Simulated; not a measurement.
Energy ranking of VH₄ structures

The calculation used an electronic-structure code, DFT PBE, scalar-relativistic, plane waves, PAW. Settings: cutoff 420 eV, Γ-centred meshes spaced at most about 0.3 Å⁻¹, and about 0.25 Å⁻¹ or finer for metals (2π included), Gaussian smearing. Spin is collinear.

The zero of energy is the elements' standard structures at the same level (H₂ as a molecule); no fitted shifts are applied.

These are static total energies at zero pressure. Larger cells and other orderings weren't all tried, so the list isn't exhaustive. With hydrogen, zero-point motion can shift formation energies by some tens of meV/atom. Another magnetic order may lie lower.

Invented guesses were relaxed alike, and ends that match in structure, energy and magnetic state were merged. ΔE counts from the first row. Coordination counts H atoms around V (those within 1.25 times the shortest such distance or 1.15 times the sum of covalent radii, 1.27 where that leaves under three). The ends were matched against large subsets of the Crystallography Open Database and the Materials Project, so a missing match doesn't prove that a structure is unreported.

| # | reached from | type and space group | atoms | Å³/atom | coordination | ΔE (meV/atom) | gap on mesh (eV) | moments | in databases |
| --- | --- | --- | --- | --- | --- | --- | --- | --- | --- |
| 1 | a relaxed cell, shaken at random and relaxed again | Imma (No. 74) | 10 | 5.9 | V 9 | 0 | 0.00 | parallel, 0.7 μB | no match |
| 2 | Ni4Mo type (I4/m) | I4/m (No. 87) | 5 | 5.0 | V 12 | 60 | 0.00 | parallel, 0.6 μB | no match |
| 3 | NiHg4 type (Im-3m) | Im-3m (No. 229) | 5 | 6.9 | V 8 | 285 | 0.00 | parallel, 0.9 μB | no match |

The lowest: Space group Imma (No. 74), orthorhombic, a = 3.360 Å, b = 3.677 Å, c = 9.558 Å. Around V lie 9 H at 1.73–1.95 Å; H on a site of symmetry mm2 has 3 V at 1.84–1.95 Å and 8 H at 2.09–2.20 Å; around H on a site of symmetry 2 lie 3 H at 1.68–1.72 Å, 2 V at 1.73 Å, 1 H at 1.96 Å and 4 H at 2.15–2.17 Å; around H on a second site of symmetry mm2 lie 2 V at 1.78 Å and 6 H at 2.09–2.17 Å. Its energy over the elements is +0.15 eV/atom. A positive value: parting into the elements would lower its energy. An observed structure of this formula, if there is one, may be missing.

```cif
data_structure
_symmetry_space_group_name_H-M 'P 1'
_symmetry_Int_Tables_number 1
_cell_length_a 5.3890
_cell_length_b 5.3890
_cell_length_c 5.3890
_cell_angle_alpha 143.669
_cell_angle_beta 140.101
_cell_angle_gamma 55.056
_cell_volume 59.05
loop_
_atom_site_label
_atom_site_type_symbol
_atom_site_fract_x
_atom_site_fract_y
_atom_site_fract_z
_atom_site_occupancy
V1 V 0.62037 0.37037 0.25000 1
V2 V 0.37963 0.62963 0.75000 1
H1 H 0.18676 0.43677 0.75000 1
H2 H 0.76665 0.50000 0.76665 1
H3 H 0.31727 0.06727 0.25000 1
H4 H 0.76665 0.00000 0.26665 1
H5 H 0.81324 0.56324 0.25000 1
H6 H 0.23335 0.50000 0.23335 1
H7 H 0.68273 0.93273 0.75000 1
H8 H 0.23335 0.00000 0.73335 1
```

The second: Space group I4/m (No. 87), tetragonal, a = 4.285 Å, c = 2.742 Å. Around V lie 12 H at 1.88–1.89 Å and 2 V at 2.74 Å; H has 4 H at 1.77–1.84 Å, 3 V at 1.88–1.89 Å, 4 H at 2.06 Å and 1 H at 2.17 Å. Counting H atoms around V, the first has V 9 and the second has V 12. Shaken at random and relaxed again, row 2 falls into row 1, 60 meV/atom lower, so it is a saddle point or a shallow minimum. Cells without such a test can be saddle points.

```yaml
crystal:
  lattice:
    - [-2.14240, 2.14240, 1.37098]
    - [2.14240, -2.14240, 1.37098]
    - [2.14240, 2.14240, -1.37098]
  atoms:
    - { symbol: V, position: [0.00000, 0.00000, 0.00000] }
    - { symbol: H, position: [0.37820, 0.22156, 0.59976] }
    - { symbol: H, position: [0.22156, 0.62180, 0.84335] }
    - { symbol: H, position: [0.62180, 0.77844, 0.40024] }
    - { symbol: H, position: [0.77844, 0.37820, 0.15665] }
```

Some types were kept out of the candidates beforehand, so the set may lack a known form.
